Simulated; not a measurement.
## Kick test of a cell of Sn₂GeO₃

The cell was found from a structure generator's guess, not taken from experiment.

Computed with DFT PBE, scalar-relativistic, plane waves, PAW. Plane waves to 420 eV, a k mesh through Γ of 8×8×2 on the computed 12-atom cell and Gaussian smearing (0.02 eV); no spin polarisation.

The cell below (12 atoms, space group P4/nmm (No. 129)) is relaxed within its symmetry.

```
Sn Ge O
1.0
     3.79208    0.00000    0.00000
     0.00000    3.79208    0.00000
     0.00000    0.00000   14.72424
Sn Ge O
4 2 6
Direct
  0.00000 0.50000 0.90555
  0.00000 0.50000 0.25568
  0.50000 0.00000 0.09445
  0.50000 0.00000 0.74432
  0.00000 0.50000 0.56602
  0.50000 0.00000 0.43398
  0.50000 0.50000 0.82510
  0.50000 0.50000 0.17490
  0.50000 0.50000 0.50000
  0.00000 0.00000 0.82510
  0.00000 0.00000 0.17490
  0.00000 0.00000 0.50000
```

For the test it was strained at random (σ = 1.5 % a component), the atoms were moved at random (σ = 0.05 Å), and all was relaxed again on a coarse 4×4×1 mesh (in the run’s order of axes) with 0.10 eV smearing, with no symmetry imposed.

No dispersion correction is applied, so the spacing and binding between layers, chains or molecules are poorly described.

Problem. What happens?

Solution. It doesn't return. The energy falls by 10 meV/atom on that mesh, the volume changes by 3.2 %, and the end has space group Pmn2_1 (No. 31) at a loose tolerance. Relaxed again on an 8×2×8 mesh with 0.02 eV smearing, the new structure lies 9 meV/atom below the first (mesh in the axes of the run's cell; the cell below is made exact in the group named). Space group Pmn2_1 (No. 31), orthorhombic, a = 3.498 Å, b = 14.898 Å, c = 4.189 Å. Sn on its first site has 4 O at 2.20–2.32 Å; around Sn on its second site lie 4 O at 2.20–2.32 Å; Ge has 1 O at 1.90 Å and 2 O at 2.07 Å; O on its first site is surrounded by 4 Sn at 2.20–2.32 Å and 4 O at 2.75 Å; 2 more sites not described.

```cif
data_structure
_symmetry_space_group_name_H-M 'Pmn2_1'
_symmetry_Int_Tables_number 31
_cell_length_a 3.4979
_cell_length_b 14.8982
_cell_length_c 4.1886
_cell_angle_alpha 90.000
_cell_angle_beta 90.000
_cell_angle_gamma 90.000
_cell_volume 218.27
loop_
_atom_site_label
_atom_site_type_symbol
_atom_site_symmetry_multiplicity
_atom_site_Wyckoff_symbol
_atom_site_fract_x
_atom_site_fract_y
_atom_site_fract_z
_atom_site_occupancy
Sn1 Sn 2 a 0.00000 0.90305 0.00702 1
Sn2 Sn 2 a 0.00000 0.25283 0.00799 1
Ge1 Ge 2 a 0.00000 0.56765 0.92738 1
O1 O 2 a 0.00000 0.83655 0.50704 1
O2 O 2 a 0.00000 0.18622 0.50667 1
O3 O 2 a 0.00000 0.49922 0.54385 1
```

Wall time of the runs with 12 atoms in the input, where recorded: PBE single point, 8.1 s; PBE cell relaxation (3 runs), 2.7 to 7.4 min each. They ran on one thread of Intel Xeon at 2.7 GHz. Launch command: `dft run input.yaml --threads 1 --pin off --max-ram 2560MiB --backend cpu --events-out ev --progress --plain --runs-dir out`. Each time covers all that its run computed. The hosts were shared, and the program was a development build.
